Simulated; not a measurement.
NiF₂ in the CdI2-type structure

Level of theory: DFT, PBE+U (U_eff = 6.2 eV on Ni 3d), scalar-relativistic, collinear spin; plane waves to 420 eV with PAW datasets, 10×10×6 k-mesh, Gaussian smearing of 0.05 eV. The datasets are the program's generated set soft_2.

```
Ni F
1.0
     3.12729    0.00000    0.00000
    -1.56364    2.70831    0.00000
     0.00000    0.00000    5.11952
Ni F
1 2
Direct
  0.00000 0.00000 0.00000
  0.33333 0.66667 0.19221
  0.66667 0.33333 0.80779
```

This is a trial structure; measured cells of the compound in the Crystallography Open Database are in space group P42/mnm.

The geometry is fixed. Moments are started on Ni in several ways. q is the propagation vector of an order in a doubled cell, in units of this cell's reciprocal vectors; doubled cells take an equivalent mesh or are counted from a ferromagnetic run in the same cell, unless said otherwise. Energies count from the first row, the state in which the cell was relaxed.

The starts:
- ferromagnetic
- no spin polarisation
- antiparallel, q = (0, 0, 1/2)
- antiparallel, q = (0, 1/2, 0)
- antiparallel, q = (0, 1/2, 1/2)

Question: Which start ends lowest?

Answer: None is resolved: all magnetic starts end within 0.1 meV/atom of each other.

| start | largest typed moment (μB) | ΔE (meV/atom) | gap on the mesh (eV) | P (GPa) | final spin moments (μB) |
| --- | --- | --- | --- | --- | --- |
| ferromagnetic | 1.94* | 0.0 | 5.23 | -0.1 | Ni 1.76; F 0.08 |
| no spin polarisation | 0.00 | 1111.9 | metal | -2.5 | none |
| antiparallel, q = (0, 0, 1/2) | 2.00* | 0.0 | 5.28 | -0.1 | Ni 1.76, -1.76; F 0.08, -0.08 |
| antiparallel, q = (0, 1/2, 0) | 2.00* | 0.0 | 5.25 | 0.0 | Ni 1.76, -1.76 |
| antiparallel, q = (0, 1/2, 1/2) | 2.00* | 0.1 | 5.21 | 0.0 | Ni 1.76, -1.76 |

A star marks runs that didn't start from the typed moments alone: they went on from the state of an earlier run.

The atoms aren't at rest in: no spin polarisation (forces up to 0.61 eV/Å), so relaxing would lower that row.

The row without spin polarisation prices the pairing of the open shell's electrons, in one of several fillings that the shell can take under U, not a magnetic ordering energy.

Only orders that fit these small cells were tried, so the real crystal's order may be another.

Open d and f shells can converge to several self-consistent states; each row is the one that its run reached. Site moments are of spin, integrated over atomic spheres.

Run times: 7 of the runs behind this (inputs of 3 to 6 atoms) took 3.2 to 47 s of wall time each (median 12 s), on 2 threads of Arm Neoverse V2. Among them: PBE+U single point, 3.9 s; PBE+U fixed-volume relaxation, 12 s. Launch command: `dft run input.yaml --threads 2 --pin off --max-ram 2662MiB --backend cpu --events-out ev --progress --plain --runs-dir out`. This isn't a like-for-like benchmark. The hosts were shared, and the program was a development build.
